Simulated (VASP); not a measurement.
CdSe: single point with PBE+D3(BJ)

CdSe, a slab with vacuum:

```xyz
2
Lattice="4.4802 0.0000 0.0000 -2.2401 3.8800 0.0000 0.0000 0.0000 28.0000" Properties=species:S:1:pos:R:3 pbc="T T T"
Cd    0.0000    2.5867   14.2640
Se    2.2401    1.2933   13.7360
```

The cell was built by a generator and needn't be a form met in nature.

```yaml
Program: VASP 6.6.1
Task: single point
Functional: PBE
Dispersion: D3(BJ)
Potentials_or_basis: VASP PAW PBE potentials, release 64 (Cd, Se)
Cutoff: 520 eV
k_mesh: 9 × 9 × 1
Occupations: gaussian, width 0.02 eV
Spin: no spin polarisation
Dipole_correction: yes
Further_INCAR_settings: ALGO = Fast; EDIFF = 1e-07; NBANDS = 16
```

```json
{
 "Largest force": "0.256 eV/Å",
 "Band gap on the k mesh": "1.27 eV, direct",
 "Dispersion energy per atom": "-0.131 eV",
 "Ionisation potential of the upper face": "5.09 eV"
}
```

Forces on the atoms (eV/Å):
```
Cd   0.000  0.000 -0.256
Se   0.000  0.000  0.256
```

Levels at points of the mesh, in eV from the valence-band top:
```
           k point  band 5  band 6  band 7  band 8  band 9  band 10  band 11  band 12  band 13  band 14
(0.00, 0.00, 0.00)   -7.32   -7.25   -1.26    0.00    0.00     1.27     4.29     5.28     5.79     5.83
```

It took 2.2 min on 1 thread of Intel(R) Xeon(R) 6975P-C (Granite Rapids), with other jobs on the host, peak memory 0.6 GiB.
